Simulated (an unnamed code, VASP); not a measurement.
# Re in VASP and in the unnamed code

The input INCAR:

```
SYSTEM = Re
PREC = Accurate
ENCUT = 600
EDIFF = 1E-6
ISMEAR = 0
SIGMA = 0.1
LREAL = .False.
LASPH = .True.
NELM = 100
ALGO = Normal
ISIF = 3
LWAVE = .False.
LCHARG = .False.
GGA = PE
IBRION = 2
NSW = 90
EDIFFG = -0.04
```

File KPOINTS:

```
Automatic mesh
0
Gamma
  6 6 6
  0 0 0
```

POSCAR

```
Re
1.0
    4.1319407964      0.0000000000      0.0000000000
   -1.2047849168      3.6217307768      0.0000000000
    1.2793754377      1.8564131890      2.5463811634
Re
2
Direct
    0.3241632978      0.2431766824      0.6367082674
    0.0426407257      0.4669655131      0.2032179332
```

Input for the unnamed code:

```yaml
crystal:
  lattice:
    - [4.1319407964, 0.0, 0.0]
    - [-1.2047849168, 3.6217307768, 0.0]
    - [1.2793754377, 1.856413189, 2.5463811634]
  atoms:
    - { symbol: Re, position: [0.3241632978, 0.2431766824, 0.6367082674] }
    - { symbol: Re, position: [0.0426407257, 0.4669655131, 0.2032179332] }
basis:
  ecutwfc: 420
kpoints:
  mp_grid: { grid: [6, 6, 6] }
hamiltonian:
  xc: pbe
scf:
  occupations: { method: gaussian, width: 0.1 }
  lower_state_search: "off"
output:
  forces: true
  stress: true
  eigenvalues: true
relax:
  adjacent_minimum: "off"
  f_tol: 0.04
  max_steps: 70
  cell: { stress_tol: 0.4 }
```

Alike in both runs: task relaxation of cell and atoms; functional PBE; k mesh 6 × 6 × 6; occupations gaussian, width 0.1 eV; no spin polarisation.

```csv
,VASP,unnamed code
version,VASP 6.6.1,unnamed code
potentials or method,"VASP PAW PBE potentials, release 64 (Re)","scalar-relativistic, plane waves, PAW"
plane-wave cutoff (eV),600,420
valence electrons in the cell,14,30
```

VASP gave:

* gap on the k mesh at the Fermi level, each at its own relaxed structure (eV): none
* relaxed volume (Å³/atom): 14.97
* relaxed cell length with the largest relative difference (Å): 5.531
* energy change over the relaxation (meV/atom): -1651

Which values does the unnamed code return?

gap on the k mesh at the Fermi level, each at its own relaxed structure (eV): none; relaxed volume (Å³/atom): 14.98; relaxed cell length with the largest relative difference (Å): 5.536; energy change over the relaxation (meV/atom): -1743.

A gap of «none» marks a metal or a gap that the smearing closes. The two sets of potentials don't hold the same shells in valence.

Caveats: the k mesh is coarse (spacing up to 0.41 Å⁻¹), so the values aren't converged; the volume moved by over 15 % (VASP). Spin-orbit coupling is left out, which matters for the levels of Re.
